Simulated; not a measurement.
The calculation used an electronic-structure code, DFT PBE, scalar-relativistic, plane waves, PAW. All cells share a 420 eV cutoff and Γ-centred k meshes spaced about 0.3 Å⁻¹ or finer (0.25 for metals, 2π included). No spin polarisation.

Relaxed structures of Sn3Te2, with energies over the first row. Coordination counts Te atoms around Sn (those within 1.25 times the shortest such distance or 1.15 times the sum of covalent radii; a plus sign parts nearer from farther groups; the shortest distance is added where it is long for a bond; a slash parts the counts of unlike sites).

| # | form | sites | V (Å³/atom) | coordination | ΔE (meV/atom) |
| --- | --- | --- | --- | --- | --- |
| 1 | P4/nmm | Sn 2c, 2c, 2a; Te 2c, 2c | 31.4 | Sn 4 from 3.6 Å/5/6 | 0 |
| 2 | anti-tetradymite type, R-3m | Sn 6c, 3a; Te 6c | 31.5 | Sn 3/6 | 29 |
| 3 | P4/mmm | Sn 2h, 2h, 1d, 1a; Te 2g, 2g | 30.0 | Sn 2 from 3.3 Å/4/4+4/8 from 3.5 Å | 90 |
| 4 | P4/mbm | Sn 4h, 2a; Te 4g | 31.3 | Sn 4/2+4 | 112 |
| 5 | R-3m | Sn 18h; Te 6c, 6c | 32.6 | Sn 1+4 | 112 |

A further structure, relaxed alike:

```
Sn Te
1.0
     2.06089    1.18986   11.07134
    -2.06089    1.18986   11.07134
     0.00000   -2.37971   11.07134
Sn Te
3 2
Direct
  0.60032 0.60032 0.60032
  0.39968 0.39968 0.39968
  0.00000 0.00000 0.00000
  0.21393 0.21393 0.21393
  0.78607 0.78607 0.78607
```

Task: Where does it fall in the ranking, and at what energy?

Result: It falls between rows 2 and 3, 75 meV/atom above row 1, with space group R-3m (No. 166) and 32.6 Å³/atom. Counting Te atoms around Sn, this cell has Sn 3/6 from 4.6 Å and row 1 has Sn 4 from 3.6 Å/5/6. Sn on a site of symmetry 3m has 3 Te at 2.96 Å and 3 Sn at 3.24 Å; around Sn on a site of symmetry -3m lie 6 Sn at 3.24 Å; Te is surrounded by 3 Sn at 2.96 Å.

For metals, differences of a few meV/atom aren't resolved. Weakly bound directions are ill-defined at this level, which has no dispersion term (R-3m at 32.6 Å³/atom), and this can change margins and order among such cells. Spin–orbit coupling, which can matter for Te, is left out. With atoms moved at random, row 1 (by 58 meV/atom) fell into a lower structure. Row 2, row 3, row 4, row 5 and the further cell had no clear such test and can be saddle points.

Wall time of the runs, where recorded: PBE cell relaxation (6 runs, 5 to 10 atoms), 2.4 to 7.4 min each on one thread; PBE phonon run, 15 min on 3 threads. They ran on AMD EPYC 9R45 (Zen 5). Launch command of the longest: `dft run input.yaml --threads 3 --pin off --max-ram 7680MiB --backend cpu --events-out ev --progress --plain --runs-dir out`. The times give a sense of scale, and aren't a controlled comparison. The hosts were shared with other jobs. The program was a development build.
